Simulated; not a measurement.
Free-standing sheet of GdTeCl:

```yaml
crystal:
  lattice:
    - [4.07058, 0.00000, 0.00000]
    - [-2.03529, 3.52523, 0.00000]
    - [0.00000, 0.00000, 32.00000]
  periodic: [true, true, false]
  atoms:
    - { symbol: Gd, position: [0.00000, 0.00000, 0.49872] }
    - { symbol: Te, position: [0.33333, 0.66667, 0.55673] }
    - { symbol: Cl, position: [0.33333, 0.66667, 0.44455] }
```

These are results of DFT PBE+U+D3(BJ), scalar-relativistic, plane waves, PAW, not measurements. Plane waves to 420 eV, a k mesh through Γ of 9×9×1 on the computed 3-atom cell and Gaussian smearing (0.02 eV); U_eff Gd 6.00 eV on the f shells (Löwdin-orthogonalised atomic orbitals); collinear spin with starting moments 7.7 0.0 0.0 μB. The sheet is isolated along c (Coulomb cut-off).

Without a field its gap is 1.04 eV, between opposite spins; the narrower gap within one spin is about 1.20 eV.

(1) An external electric field is applied along +c with the atoms held. How do the gap, the energy and the largest force respond?

All gaps are read on the mesh alone; along a band path they come out up to 0.01 eV smaller.

The state reached may not be the lowest one. Spin-orbit coupling is left out, which matters for the bands of heavy elements. The sheet is a generated trial structure of the 1H type, which may not exist. An odd k mesh misses the midpoints of the zone's edges, so a slab's gap and band edges read on it can be off.

## Answers

(1) 
```
field (V/Å)      gap  ΔE (meV/cell)  largest force (eV/Å)
      -0.20  1.05 eV          -19.0                 0.095
      +0.10  1.03 eV            3.3                 0.040
      +0.20  1.02 eV            2.4                 0.085
      +0.35  1.02 eV           -6.8                 0.151
```

The energies follow ΔE = −p·F − ½·α·F² with |p| = 0.053 e·Å and α = 0.416 e·Å²/V a cell (6.0 Å³ as a polarisability volume), for clamped atoms.

Wall time of the runs with 3 atoms in the input: PBE+U+D3(BJ) single point (4 runs), 20 to 24 s each; PBE+U+D3(BJ) cell relaxation, 30 s. They ran on 4 threads of Arm Neoverse V2. Launch command: `dft run input.yaml --threads 4 --pin off --max-ram 10240MiB --backend cpu --events-out ev --progress --plain --runs-dir out`. This isn't a like-for-like benchmark. The hosts were shared, and the program was a development build.
